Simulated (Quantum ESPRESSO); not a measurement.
Write the native input for Quantum ESPRESSO 7.5 that does the following.

```yaml
Task: single point
Functional: PBE
Potentials_or_basis: SSSP 1.3 efficiency PBE
Cutoff: 748 eV
Density_cutoff: 5987 eV
k_mesh: 7 × 7 × 7
Occupations: fermi-dirac, width 0.05 eV
Spin: no spin polarisation
Mixing_beta: 0.5
Most_SCF_iterations: 120
SCF_threshold: 1.2e-09 Ry
```

The system is BW.

```
B W
1.0
     4.18840    0.00000    0.00000
    -2.09420    3.62726    0.00000
     0.00000    0.00000    4.00389
B W
3 3
Direct
  0.50000 0.00000 0.00000
  0.50000 0.50000 0.00000
  0.00000 0.50000 0.00000
  0.33333 0.66667 0.50000
  0.66667 0.33333 0.50000
  0.00000 0.00000 0.00000
```

The cell was built by a generator and needn't be a form met in nature.

These files were run (other wordings do the same):

pw.in

```
&CONTROL
  calculation = 'scf'
  prefix = 'pwscf'
  outdir = './tmp'
  pseudo_dir = './pseudo'
  tprnfor = .true.
  tstress = .true.
  disk_io = 'nowf'
/
&SYSTEM
  ibrav = 0
  nat = 6
  ntyp = 2
  ecutwfc = 55
  ecutrho = 440
  nbnd = 35
  occupations = 'smearing'
  smearing = 'fd'
  degauss = 0.00367493
/
&ELECTRONS
  conv_thr = 1.2d-09
  electron_maxstep = 120
  mixing_beta = 0.5
/
ATOMIC_SPECIES
B     10.8100 b_pbe_v1.4.uspp.F.UPF
W    183.8400 W_pbe_v1.2.uspp.F.UPF
CELL_PARAMETERS angstrom
   4.1883995800    0.0000000000    0.0000000000
  -2.0941997900    3.6272604400    0.0000000000
   0.0000000000    0.0000000000    4.0038887600
ATOMIC_POSITIONS crystal
B      0.5000000000    0.0000000000    0.0000000000
B      0.5000000000    0.5000000000    0.0000000000
B      0.0000000000    0.5000000000    0.0000000000
W      0.3333333300    0.6666666700    0.5000000000
W      0.6666666700    0.3333333300    0.5000000000
W      0.0000000000    0.0000000000    0.0000000000
K_POINTS automatic
7 7 7 0 0 0
```

Potentials or basis: SSSP 1.3 efficiency PBE.

Run with:

```sh
$ OMP_NUM_THREADS=1 pw.x -in pw.in > pw.out
```

It gave:

| Item | Value |
| --- | --- |
| Pressure | 52.0 GPa |
| Band gap on the k mesh | none (metal or under the smearing width) |

Caveat: the pressure on the cell as given is tens of GPa.

Run time: 68 s on 1 thread of AMD EPYC 7R32 (Zen 2), with other jobs on the host, peak memory 0.52 GiB.
